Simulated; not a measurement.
**H started on an O site next to O started in the widest void in cubic perovskite BaTiO3, 41 atoms, charge +1**

All numbers come from an electronic-structure code (PAW, plane waves, no spin–orbit coupling) at the single k point (¼, ¼, ¼) without its symmetry partners. The atoms were relaxed with PBEsol in a fixed cell; other functionals are single points on those atoms unless said otherwise. The valence top and gap of the host come from its small cell on a dense mesh, with the band extrema sought between the mesh points, lined up by the mean potential, PBEsol gap 1.81 eV, r²SCAN gap 2.22 eV. The charge correction uses an assumed dielectric constant of 300.

Relaxed structure:

```yaml
crystal:
  lattice:
    - [7.94042, 0.00000, 0.00000]
    - [0.00000, 7.94042, 0.00000]
    - [0.00000, 0.00000, 7.94042]
  atoms:
    - { symbol: Ba, position: [0.98369, 0.99377, 0.99861] }
    - { symbol: Ba, position: [0.98932, 0.99483, 0.49741] }
    - { symbol: Ba, position: [0.98466, 0.49852, 0.99847] }
    - { symbol: Ba, position: [0.98952, 0.49903, 0.49706] }
    - { symbol: Ba, position: [0.49077, 0.99348, 0.99611] }
    - { symbol: Ba, position: [0.49530, 0.98220, 0.49489] }
    - { symbol: Ba, position: [0.49062, 0.49928, 0.99551] }
    - { symbol: Ba, position: [0.49690, 0.51372, 0.49407] }
    - { symbol: Ti, position: [0.23390, 0.24018, 0.23943] }
    - { symbol: Ti, position: [0.22564, 0.23979, 0.76638] }
    - { symbol: Ti, position: [0.23417, 0.74011, 0.23956] }
    - { symbol: Ti, position: [0.23351, 0.73952, 0.74256] }
    - { symbol: Ti, position: [0.73004, 0.24207, 0.24175] }
    - { symbol: Ti, position: [0.72920, 0.24193, 0.73644] }
    - { symbol: Ti, position: [0.73737, 0.74196, 0.24096] }
    - { symbol: Ti, position: [0.73690, 0.74137, 0.74410] }
    - { symbol: O, position: [0.24605, 0.25262, 0.00175] }
    - { symbol: O, position: [0.24325, 0.75261, 0.00413] }
    - { symbol: O, position: [0.24405, 0.75235, 0.50502] }
    - { symbol: O, position: [0.73868, 0.25244, 0.00484] }
    - { symbol: O, position: [0.74629, 0.25268, 0.50330] }
    - { symbol: O, position: [0.74497, 0.75181, 0.00274] }
    - { symbol: O, position: [0.74519, 0.75202, 0.50356] }
    - { symbol: O, position: [0.00123, 0.25228, 0.25325] }
    - { symbol: O, position: [0.99531, 0.25242, 0.75260] }
    - { symbol: O, position: [0.99616, 0.75248, 0.25128] }
    - { symbol: O, position: [0.99505, 0.75222, 0.75213] }
    - { symbol: O, position: [0.49433, 0.25307, 0.25813] }
    - { symbol: O, position: [0.48977, 0.25244, 0.73567] }
    - { symbol: O, position: [0.49789, 0.75193, 0.24925] }
    - { symbol: O, position: [0.49684, 0.75223, 0.75206] }
    - { symbol: O, position: [0.24555, 0.00654, 0.25043] }
    - { symbol: O, position: [0.24133, 0.00682, 0.75445] }
    - { symbol: O, position: [0.24498, 0.50479, 0.25057] }
    - { symbol: O, position: [0.24201, 0.50421, 0.75351] }
    - { symbol: O, position: [0.74413, 0.00493, 0.25183] }
    - { symbol: O, position: [0.74257, 0.00585, 0.75074] }
    - { symbol: O, position: [0.74498, 0.50499, 0.25164] }
    - { symbol: O, position: [0.74301, 0.50443, 0.75084] }
    - { symbol: O, position: [0.24594, 0.25358, 0.50306] }
    - { symbol: H, position: [0.36527, 0.25100, 0.53771] }
```

Chemical potentials μ are those of reference phases of the elements at zero temperature by the same functional (the usual solids, diamond for C, grey Sn, and the molecules H2, N2, O2, F2, Cl2, Br2 and S8).

| functional | E(defect) − E(host) − Σ nμ + q·E_VBM (eV) | monopole (eV) | alignment (eV) | formation energy at E_F = VBM (eV) | moment (μB) | wall time, shared host |
| --- | --- | --- | --- | --- | --- | --- |
| PBEsol | -1.40 | 0.01 | -0.06 | -1.45 | 0 (no spin) | 2.1 min on 8 threads of Platinum 8488C (relaxation) |

Estimate the formation energy and moment that r²SCAN gives on these atoms.

-1.45 eV at E_F = VBM (-1.40 eV before the monopole term 0.01 eV and the alignment -0.06 eV), moment 0 (no spin).

How does the monopole term follow by hand for this cubic cell?

q²·α·e²/(4πε₀)/(2εL) with the Madelung constant α = 2.837 and e²/4πε₀ = 14.40 eV·Å: 1 × 2.837 × 14.40 / (2 × 300 × 7.940) = 0.01 eV.

r²SCAN one-electron levels near the gap (the ten most localised at most), from the host's valence top, not corrected for the charge's images:

| level (eV) | spin | filling | atoms sharing it | element of the atom with most weight |
| --- | --- | --- | --- | --- |
| -0.24 | both | 2.00 | 17.6 | spread |
| -0.20 | both | 2.00 | 20.2 | spread |
| -0.15 | both | 2.00 | 14.7 | spread |
| -0.14 | both | 2.00 | 15.8 | spread |

All elements are taken at their own reference at once; growth conditions shift these energies, within the limits that competing phases set.

The ideal cubic host may itself distort, and that gain is in these energies.

One k point and a cell of this size can leave errors of several tenths of an eV in such numbers.

Hardware for the timed run behind this: 8 threads of Intel Xeon Platinum 8488C. The machine was shared with other jobs. The program was a development build.
